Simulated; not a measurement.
Structure search for Nb₂Sn₂S

Theory: DFT PBE, scalar-relativistic, plane waves, PAW. All cells share a 420 eV cutoff and Γ-centred k meshes spaced at most about 0.3 Å⁻¹ (about 0.25 or finer for metals, 2π included). No spin polarisation.

The zero of energy is the elements' standard structures at the same level; no fitted shifts are applied. The references include grey tin.

These are static total energies at zero pressure. Only the structures computed here compete, so a lower one can exist. The reference form of S is held partly by dispersion forces, which this level lacks.

Invented guesses were relaxed alike, and ends that match in structure were merged. ΔE counts from the first row. Coordination counts Nb or Sn atoms around S (for each partner element, those within 1.25 times its shortest distance or 1.15 times the sum of covalent radii, where it is the nearest in units of that sum or under 1.3; the shortest distance is added where it exceeds 1.18 times the sum of covalent radii). The ends were matched against large subsets of the Crystallography Open Database and the Materials Project, so a missing match doesn't prove that a structure is unreported.

```tsv
#	reached from	type and space group	atoms	Å³/atom	coordination	ΔE (meV/atom)	gap on mesh (eV)	in databases
1	Tm2SO2 type (P-3m1)	P-3m1 (No. 164)	5	21.1	S 6	0	0.00	no match
2	YMn2Si2 type (I4/mmm)	I4/mmm (No. 139)	5	21.5	S 8	635	0.00	no match
3	LaMg2Si2 type (P4/mmm)	P4/mmm (No. 123)	5	22.3	S 8 from 3.1 Å	696	0.00	no match
4	SmAl2Zn2 type (Fmmm), changed on relaxing	I4/mmm (No. 139)	5	22.3	S 8 from 3.1 Å	717	0.00	no match
5	random cell	P6/mmm (No. 191)	5	30.0	S 8	921	0.00	no match
```

The lowest: Space group P-3m1 (No. 164), trigonal, a = 3.508 Å, c = 9.890 Å. Nb is surrounded by 3 S at 2.39 Å, 3 Sn at 3.06 Å, 3 Nb at 3.25 Å and 6 Nb at 3.51 Å; Sn is surrounded by 3 Nb at 3.06 Å and 9 Sn at 3.44–3.51 Å; around S lie 6 Nb at 2.39 Å. Its energy over the elements is −0.25 eV/atom. It lies below the elements, which doesn't yet make it stable against other compounds or structures. An observed structure of this formula, if there is one, may be missing.

```xyz
5
Lattice="3.5077 0.0000 0.0000 -1.7538 3.0377 0.0000 0.0000 0.0000 9.8901" Properties=species:S:1:pos:R:3 pbc="T T T"
Nb    0.0000    2.0252    1.2697
Nb    1.7538    1.0126    8.6204
Sn    0.0000    2.0252    6.3328
Sn    1.7538    1.0126    3.5573
S     0.0000    0.0000    0.0000
```

The second: Space group I4/mmm (No. 139), tetragonal, a = 3.934 Å, c = 13.918 Å. Nb is surrounded by 1 Nb at 2.60 Å, 4 Sn at 2.94 Å and 4 S at 3.07 Å; around Sn lie 4 Sn at 2.78 Å and 4 Nb at 2.94 Å; around S lie 8 Nb at 3.07 Å. Counting Nb or Sn atoms around S, the first has S 6 and the second has S 8. Cells relaxed within their symmetry can be saddle points.

```cif
data_structure
_symmetry_space_group_name_H-M 'I4/mmm'
_symmetry_Int_Tables_number 139
_cell_length_a 3.9337
_cell_length_b 3.9337
_cell_length_c 13.9185
_cell_angle_alpha 90.000
_cell_angle_beta 90.000
_cell_angle_gamma 90.000
_cell_volume 215.38
loop_
_atom_site_label
_atom_site_type_symbol
_atom_site_symmetry_multiplicity
_atom_site_Wyckoff_symbol
_atom_site_fract_x
_atom_site_fract_y
_atom_site_fract_z
_atom_site_occupancy
Nb1 Nb 4 e 0.00000 0.00000 0.40673 1
Sn1 Sn 4 d 0.00000 0.50000 0.25000 1
S1 S 2 a 0.00000 0.00000 0.00000 1
```

Some types were kept out of the candidates beforehand, so the set may lack a known form.
